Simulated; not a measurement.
Theory: DFT PBE, scalar-relativistic, plane waves, PAW. All cells share a 420 eV cutoff and Γ-centred k meshes spaced at most about 0.3 Å⁻¹ (about 0.25 or finer for metals, 2π included). No spin polarisation.

All energies are static (0 K, no zero-point motion).

Two forms of ZnGe₂N₂ were relaxed alike.

A.

Space group P-6m2 (No. 187). a = 4.867 Å, b = 4.867 Å, c = 4.830 Å, α = 90.00°, β = 90.00°, γ = 120.00°
```csv
atom,site,symmetry,x,y,z
Zn,1e,-6m2,0.6667,0.3333,0.0000
Ge,1f,-6m2,0.6667,0.3333,0.5000
Ge,1c,-6m2,0.3333,0.6667,0.0000
N,2g,3m.,0.0000,0.0000,0.6160
```

B.

Space group P-6m2 (No. 187). a = 4.737 Å, b = 4.737 Å, c = 5.077 Å, α = 90.00°, β = 90.00°, γ = 120.00°
```csv
atom,site,symmetry,x,y,z
Zn,1f,-6m2,0.6667,0.3333,0.5000
Ge,1c,-6m2,0.3333,0.6667,0.0000
Ge,1e,-6m2,0.6667,0.3333,0.0000
N,2g,3m.,0.0000,0.0000,0.3894
```

Question: Which arrangement of the elements on these sites is preferred, and by what margin?

Answer: B is lower, by 153 meV/atom. The two share one framework of sites and differ in which element sits where. A has space group P-6m2 (No. 187), 19.8 Å³/atom and no gap on its mesh; B has space group P-6m2 (No. 187), 19.7 Å³/atom and no gap. The shortest distance is 1.12 Å (N–N) in A and 1.12 Å (N–N) in B. A and B both hold N–N pairs as short as in free N₂ molecules. Even the lower one lies +0.58 eV/atom against the reference forms of the elements (uncorrected), so neither is stable at this level. In A, Zn has 2 Ge at 2.42 Å and 3 Ge at 2.81 Å; Ge on its first site is surrounded by 2 Zn at 2.42 Å and 6 N at 2.87 Å; around N lie 1 N at 1.12 Å and 3 Ge at 2.87 Å; 1 more site not described. In B, around Zn lie 2 Ge at 2.54 Å and 6 N at 2.79 Å; Ge on its first site has 3 Ge at 2.74 Å; N has 1 N at 1.12 Å and 3 Zn at 2.79 Å; 1 more site not described. Both come from invented guesses. The lowest form computed isn't among them: it has space group Cmc2_1 (No. 36), 20.0 Å³/atom and lies 0.39 eV/atom below the best shown.
